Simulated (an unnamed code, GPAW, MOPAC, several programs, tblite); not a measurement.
# Many methods on one cell: FeI2 (2H monolayer)

FeI2 as a 2H monolayer, relaxed with r2SCAN in the unnamed code, was computed with several methods. The sheet's in-plane cell has a = 3.719 Å, b = 3.719 Å (γ = 120.0°), and its outermost atoms lie 3.25 Å apart along the normal. Fe is surrounded by 6 I at 2.69 Å; I is surrounded by 3 Fe at 2.69 Å and 1 I at 3.25 Å. Values at 0 K without nuclear motion; spin polarisation is off, and the phase may be a hypothetical one.

```
Fe I
1.0
     3.71874    0.00000    0.00000
    -1.85937    3.22052    0.00000
     0.00000    0.00000   30.79303
Fe I
1 2
Cartesian
  0.0000 2.1470 9.0000
  1.8594 1.0735 10.6261
  1.8594 1.0735 7.3739
```
The sheet repeats along a and b alone.

Gaps and times are for a single point on this cell. Times are rough, from shared hosts (AMD EPYC 9R45 96-Core Processor), and each method has its own mesh and cell size. PM6 (MOPAC), PM7 (MOPAC), GFN1-xTB (tblite), GFN2-xTB (tblite) treat a cluster of cells at its zone centre, which samples few k points: where these miss a band edge, the gap comes out too large for that reason alone. Gaps from k meshes are read at a limited set of points (mesh, symmetry points, PBE's band edges), so each method's own least gap may be somewhat smaller. xTB and the PM methods were fitted mostly to molecules, and can miss a solid's gap by electronvolts. Minimal bases can be far off for gaps. The open d shell was run without spin, which may not be the ground state of these methods, hybrids least of all. d marks a direct gap, i an indirect one (no mark: not told apart), a dash a value that wasn't computed or didn't pass its checks.

```json
{"method": "GFN2-xTB (tblite)", "kind": "tight binding", "gap (eV)": "0.15", "atoms computed": "27"}
{"method": "GFN1-xTB (tblite)", "kind": "tight binding", "gap (eV)": "0.17", "atoms computed": "27"}
{"method": "light PBE (260 eV and a coarse mesh)", "kind": "light plane-wave", "gap (eV)": "overlap 0.27", "atoms computed": "3", "processor time": "3 s"}
{"method": "PBE/single zeta (GPAW)", "kind": "small basis", "gap (eV)": "overlap 0.08", "atoms computed": "3"}
{"method": "PBE", "kind": "semilocal", "gap (eV)": "overlap 0.36", "atoms computed": "3", "processor time": "9.9 s"}
{"method": "PM7 (MOPAC)", "kind": "semi-empirical", "gap (eV)": "7.29", "atoms computed": "27"}
{"method": "r2SCAN", "kind": "semilocal", "gap (eV)": "overlap 0.31", "atoms computed": "3", "processor time": "24 s"}
{"method": "PM6 (MOPAC)", "kind": "semi-empirical", "gap (eV)": "5.22", "atoms computed": "27"}
```

With PBE and r2SCAN the bands overlap or touch, or nearly. Semilocal functionals can close a real gap, so this doesn't show a metal; small gaps of other methods may in turn close between the points read or with spin-orbit coupling, and the solid may be a semimetal.

No spin-orbit coupling is included; it can move band edges with weight on the heavy atoms by tenths of an eV.
